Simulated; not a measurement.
Energy ranking of La₃Y₂F structures

The calculation used an electronic-structure code, DFT PBE, scalar-relativistic, plane waves, PAW. Settings: cutoff 420 eV, Γ-centred meshes spaced at most about 0.3 Å⁻¹, and about 0.25 Å⁻¹ or finer for metals (2π included), Gaussian smearing. No spin polarisation.

Formation energies are uncorrected and refer to the elements' standard structures at the same level (F₂ as a molecule).

Temperature and zero-point effects are left out. Larger cells and other orderings weren't all tried, so the list isn't exhaustive.

Invented guesses were relaxed alike, and ends that match in structure were merged. ΔE counts from the first row. Coordination counts La or Y atoms around F (for each partner element, those within 1.25 times its shortest distance or 1.15 times the sum of covalent radii, where it is the nearest in units of that sum or under 1.3; a plus sign parts groups by distance over the sum of covalent radii; the shortest distance is added where it exceeds 1.18 times the sum of covalent radii). The ends were matched against large subsets of the Crystallography Open Database and the Materials Project, so a missing match doesn't prove that a structure is unreported.

| # | reached from | type and space group | atoms | Å³/atom | coordination | ΔE (meV/atom) | gap on mesh (eV) | in databases |
| --- | --- | --- | --- | --- | --- | --- | --- | --- |
| 1 | MgSc3Ru2 type (P4/mmm) | P4/mmm (No. 123) | 6 | 30.1 | F 8 | 0 | 0.00 | no match |
| 2 | random cell | P6/mmm (No. 191) | 6 | 32.2 | F 2 | 494 | 0.00 | no match |
| 3 | random cell | P6/mmm (No. 191) | 6 | 41.4 | F 2+6 | 859 | 0.00 | no match |
| 4 | HoB2Rh3 type (P6/mmm) | P6/mmm (No. 191) | 6 | 37.5 | F 6 from 3.8 Å | 939 | 0.00 | no match |

The lowest: Space group P4/mmm (No. 123), tetragonal, a = 3.518 Å, c = 14.599 Å. La on a site of symmetry 4/mmm has 4 La at 3.52 Å and 8 Y at 3.71 Å; around La on a site of symmetry 4mm lie 4 F at 3.08 Å, 5 La at 3.52–3.62 Å and 4 Y at 3.70 Å; around Y lie 4 Y at 3.52 Å and 8 La at 3.70–3.71 Å; around F lie 8 La at 3.08 Å and 4 F at 3.52 Å. Its energy over the elements is −0.57 eV/atom. It lies below the elements, which doesn't yet make it stable against other compounds or structures. An observed structure of this formula, if there is one, may be missing.

```cif
data_structure
_symmetry_space_group_name_H-M 'P 1'
_symmetry_Int_Tables_number 1
_cell_length_a 3.5180
_cell_length_b 3.5180
_cell_length_c 14.5988
_cell_angle_alpha 90.000
_cell_angle_beta 90.000
_cell_angle_gamma 90.000
_cell_volume 180.68
loop_
_atom_site_label
_atom_site_type_symbol
_atom_site_fract_x
_atom_site_fract_y
_atom_site_fract_z
_atom_site_occupancy
La1 La 0.00000 0.00000 0.00000 1
La2 La 0.00000 0.00000 0.62395 1
La3 La 0.00000 0.00000 0.37605 1
Y1 Y 0.50000 0.50000 0.81190 1
Y2 Y 0.50000 0.50000 0.18810 1
F1 F 0.50000 0.50000 0.50000 1
```

The second: Space group P6/mmm (No. 191), hexagonal, a = 6.035 Å, c = 6.126 Å. La on a site of symmetry 6/mmm has 2 F at 3.06 Å and 6 La at 3.48 Å; around La on a site of symmetry -6m2 lie 2 Y at 3.06 Å and 6 La at 3.48 Å; around Y lie 2 La at 3.06 Å, 3 Y at 3.48 Å and 3 F at 3.48 Å; F has 2 La at 3.06 Å and 6 Y at 3.48 Å. Counting La or Y atoms around F, the first has F 8 and the second has F 2. Cells relaxed within their symmetry can be saddle points.

```
La Y F
1.0
     6.03476    0.00000    0.00000
    -3.01738    5.22625    0.00000
     0.00000    0.00000    6.12563
La Y F
3 2 1
Direct
  0.00000 0.00000 0.00000
  0.33333 0.66667 0.00000
  0.66667 0.33333 0.00000
  0.33333 0.66667 0.50000
  0.66667 0.33333 0.50000
  0.00000 0.00000 0.50000
```

Some structure types and database cells were kept out of the candidates from the start, so a known form may be missing.
